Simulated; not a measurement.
## CdS₅: from a coarse screen to converged energies

Theory: DFT PBE, scalar-relativistic, plane waves, PAW. Each cell gets a short relaxation within its symmetry: 420 eV, a coarse mesh through Γ, smearing of 0.2 eV, at most 16 steps to 0.08 eV/Å and 0.8 GPa. No spin polarisation. Energies are free energies per atom, good to about 0.1 eV/atom between metallic cells, end volumes are rough, and groups of ends are read at 0.1 Å.

The best distinct ends for CdS₅, in the order of the screen (coordination counts S atoms around Cd (those within 1.25 times the shortest such distance or 1.15 times the sum of covalent radii)):

| cell | form | sites | coordination | k mesh | V (Å³/atom) | ΔF (meV/atom) |
| --- | --- | --- | --- | --- | --- | --- |
| 1 | P2_12_12 | Cd 2a; S 4c, 4c, 2b | Cd 4 | 4×4×2 | 30.6 | 0 |
| 2 | C2 | Cd 2a; S 4c, 2b, 4c | Cd 4 | 4×4×2 | 29.5 | 21 |
| 3 | I4/m | Cd 2a; S 8h, 2b | Cd 4 | 4×4×4 | 23.5 | 326 |

Each was then relaxed again at the same cutoff on a converged mesh (about 0.25 Å⁻¹ or finer for metals, 0.3 Å⁻¹ for insulators) with narrower smearing and tight tolerances.

Question: Does the order hold, and how far do the energies move?

Answer: The order holds; relative to cell 1, the largest shift is 21 meV/atom, for cell 3.

| cell | k mesh | smearing (eV) | V (Å³/atom) | ΔE (meV/atom) | shift from the screen (meV/atom) | gap on mesh (eV) |
| --- | --- | --- | --- | --- | --- | --- |
| 1 | 6×6×2 | 0.02 | 33.0 | 0 | 0 | 1.24 |
| 2 | 6×6×4 | 0.02 | 29.2 | 23 | 2 | 1.39 |
| 3 | 8×8×8 | 0.10 | 24.0 | 347 | 21 | 0.00 |

Energies count from cell 1; meshes are those of each computed cell. The screen's values are free energies at wide smearing, which favour metallic cells; the refined ones are extrapolated to zero smearing.

Weakly bound directions are ill-defined at this level, which has no dispersion term (P2_12_12, I4/m), and this can change margins and order among such cells. Kohn–Sham gaps at this level usually fall short of measured ones. Some candidate types were left out of the draw beforehand, so a known form may be missing.

Cost: 6 of the runs behind this (PBE cell relaxation; inputs of 6 to 12 atoms) needed 28 s to 2.2 min of wall time each (median 62 s), on one thread of Intel Xeon 6975P-C (Granite Rapids). Launch command: `dft run input.yaml --threads 1 --pin off --max-ram 2560MiB --backend cpu --events-out ev --progress --plain --runs-dir out`. The hosts were shared, and the program was a development build.
